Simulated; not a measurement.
# LaSi2 (ThSi2 type): zero-pressure volume and bulk modulus with r²SCAN

The task here is to estimate one member of a computed series from the others.

Program: an electronic-structure code. Level of theory: DFT r²SCAN, scalar-relativistic, plane waves, PAW. These are calculated values, not measurements.

2 further runs of the same task are left out: 1 that didn't finish, 1 set aside as unsound or not needed. Runs told in other sessions of the task aren't counted.

### The structure to begin with

Symmetry: I4_1/amd, No. 141, tetragonal system. The conventional cell has a = 4.269 Å, b = 4.269 Å, c = 13.828 Å, α = 90.00°, β = 90.00°, γ = 90.00°. La (site symmetry -4m2) has 12 Si at 3.13 to 3.24 Å in its first shell of neighbours. Si (site symmetry 2mm) has 3 Si at 2.34 to 2.41 Å and 6 La at 3.13 to 3.24 Å in its first shell of neighbours.

Structure file:

```xyz
6
Lattice="-2.1345 2.1345 6.9140 2.1345 -2.1345 6.9140 2.1345 2.1345 -6.9140" Properties=species:S:1:pos:R:3 pbc="T T T"
La    0.0000    0.0000    0.0000
La    0.0000    2.1345    3.4570
Si    0.0000    0.0000    5.7449
Si    2.1345    0.0000    2.2879
Si    2.1345    0.0000    4.6261
Si    0.0000    0.0000    8.0831
```

An earlier run on this cell at PBE gave 3.01 GPa at 21.000 Å³/atom (8×8×8 mesh), a metal on this mesh. The cell is compressed at this level.

Set-up of the first run:

input.yaml

```yaml
crystal:
  lattice:
    - [-2.1344531029, 2.1344531029, 6.913994777]
    - [2.1344531029, -2.1344531029, 6.913994777]
    - [2.1344531029, 2.1344531029, -6.913994777]
  atoms:
    - { symbol: La, position: [0.0, 0.0, 0.0] }
    - { symbol: La, position: [0.75, 0.25, 0.5] }
    - { symbol: Si, position: [0.4154563618, 0.4154563618, 0.0] }
    - { symbol: Si, position: [0.1654563618, 0.6654563618, 0.5] }
    - { symbol: Si, position: [0.3345436382, 0.8345436382, 0.5] }
    - { symbol: Si, position: [0.5845436382, 0.5845436382, 0.0] }
basis:
  ecutwfc: 500
  ecutrho_ratio: 4
kpoints:
  mp_grid: { grid: [8, 8, 8] }
hamiltonian:
  xc: r2scan
scf:
  occupations: { method: gaussian, width: 0.05 }
output:
  forces: true
  stress: true
  eigenvalues: true
relax:
  f_tol: 0.02
  max_steps: 40
  cell: { stress_tol: 0.2, fix: [volume] }
```

Run with:

```
> dft run input.yaml --threads 8 --pin off --max-ram 12288MiB --backend cpu --events-out ev --progress --plain --runs-dir out
```

Steps of the session up to this table: At the given cell; Stepping to 21.510 Å³/atom; Stepping to 21.876 Å³/atom; Volume × 0.98 of the new zero; Volume × 1.02 of the new zero; Volume × 0.96 of the new zero; Volume × 1.04 of the new zero.

One of the session's tables, all rows but one given; the rest of the session is left out.

It belongs to the step «Energy and pressure against volume». 

| volume (Å³/atom) | energy (meV/atom) | pressure (GPa) |
| --- | --- | --- |
| 21.000 | 9.60 | 3.64 |
| 21.438 | ? | ? |
| 21.876 | 0.00 | -0.03 |
| 22.313 | 2.29 | -1.61 |
| 22.751 | 8.69 | -3.03 |

**Question.** Estimate the row for volume (Å³/atom) = 21.438.

Worked estimate for «energy (meV/atom)». A straight line through the neighbours (21.000, 9.60) and (21.876, 0.00) gives 9.60 + (0.00 − 9.60) × (21.438 − 21.000) / (21.876 − 21.000) = 4.80; a parabola fitted to 3 rows on both sides gives 2.43.

**Answer.** energy (meV/atom): 2.28; pressure (GPa): 1.72. In «energy (meV/atom)» the line misses by +2.52 and the parabola by +0.15.

Wall times with 6 atoms in the input, where recorded: PBE fixed-volume relaxation, 13 s; r2SCAN fixed-volume relaxation (7 runs), 13 to 27 s each. They ran on 8 threads of Arm Neoverse V2. Each time covers all that its run computed. The hosts were shared, so the times are rough. The program was a development build.
